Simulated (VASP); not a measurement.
# C₃O₂, excitations by TDDFT: which settings are enough?

C₃O₂, molecule in box, 5 atoms in the cell. PBE, TDDFT by the Casida equation; PAW potentials O, C (PBE set). VASP 6.6.1.

Wanted: first excitation within 0.05 eV.

Kernel: local xc kernel.

POSCAR:
```
C3O2
1.0
   13.1000000000      0.0000000000      0.0000000000
    0.0000000000     13.1000000000      0.0000000000
    0.0000000000      0.0000000000     13.1000000000
O C
2 3
Direct
    0.5228580153      0.3433526727      0.5962748110
    0.4772625954      0.6566580101      0.4037099224
    0.5119343511      0.4179175597      0.5504503835
    0.4998961832      0.4999938956      0.5000152629
    0.4880488550      0.5820778620      0.4495496202
```

The series start from Conduction bands in the pairs: 36; Valence bands in the pairs: 12; Vacuum around the molecule (Å): 9; Plane-wave cutoff (eV): 400. Each series keeps the choices made before it, and each single choice may use up half of a tolerance. Times cover all steps of a run.

## Conduction bands in the pairs

| Conduction bands in the pairs | First excitation (eV) | Time (s) |
|---|---|---|
| 4 | 4.563 | 40 |
| 12 | 4.563 | 41 |
| 24 | 4.563 | 41 |
| 36 (reference) | 4.563 | 41 |
| 60 | refused | 47 |
| 100 | refused | 47 |

VASP's message at the runs that stop: The number of conduction bands in the BSE kernel exeeds NBANDS.Reduce NBANDSV or redo the preceeding steps with larger NBANDS.

## Valence bands in the pairs

| Valence bands in the pairs | First excitation (eV) | Time (s) |
|---|---|---|
| 1 | 4.673 | 40 |
| 3 | 4.563 | 40 |
| 6 | 4.563 | 40 |
| 12 (reference) | 4.563 | 40 |

## Vacuum around the molecule (Å)

| Vacuum around the molecule (Å) | First excitation (eV) | Time (s) |
|---|---|---|
| 6 | 4.525 | 15 |
| 9 | 4.563 | 40 |
| 12 (reference) | 4.565 | 78 |

## Plane-wave cutoff (eV)

| Plane-wave cutoff (eV) | First excitation (eV) |
|---|---|
| 280 | 4.655 |
| 340 | 4.595 |
| 400 | 4.563 |
| 480 (reference) | 4.557 |

## Question

The rows run from the loosest to the tightest. For each series: choose the loosest value from which every tighter one stays within half of the tolerance.

## Answer

- Conduction bands in the pairs: 4
- Valence bands in the pairs: 3
- Vacuum around the molecule (Å): 9
- Plane-wave cutoff (eV): 400

## All choices together

| Input | First excitation (eV) |
|---|---|
| one pair of orbitals (naive) | 4.701 |
| chosen settings | 4.563 |
| reference settings throughout | 4.556 |

The tolerance is met.

## The input

INCAR.step1:
```
SYSTEM = C3O2
PREC = Accurate
ENCUT = 400
ISMEAR = 0
SIGMA = 0.02
EDIFF = 1E-7
LASPH = .True.
LWAVE = .True.
LCHARG = .False.
LOPTICS = .True.
ALGO = Normal
NBANDS = 52
NEDOS = 2000
CSHIFT = 0.1
GGA = PE
```

INCAR.step2:
```
SYSTEM = C3O2
PREC = Accurate
ENCUT = 400
ISMEAR = 0
SIGMA = 0.02
EDIFF = 1E-7
LASPH = .True.
LWAVE = .False.
LCHARG = .False.
ALGO = TDHF
NBANDS = 52
NBANDSO = 3
NBANDSV = 4
IBSE = 2
NBSEEIG = 6
LHARTREE = .True.
LADDER = .False.
LFXC = .True.
ENCUTGW = 150
GGA = PE
PRECFOCK = Fast
ANTIRES = 0
OMEGAMAX = 25
CSHIFT = 0.15
NOMEGA = 1000
ISTART = 1
```

KPOINTS:
```
k-points
0
Gamma
  1 1 1
```

Commands (each step's output is kept before the next begins):
```
cat potpaw_PBE.64/O/POTCAR potpaw_PBE.64/C/POTCAR > POTCAR
cp INCAR.step1 INCAR
mpirun -np 4 vasp_gam > vasp.out
cp INCAR.step2 INCAR
mpirun -np 4 vasp_gam > vasp.out
```

The chosen input took VASP 6.6.1 40 s on 4 cores (Intel Xeon 6975P-C (Granite Rapids)), a shared host.
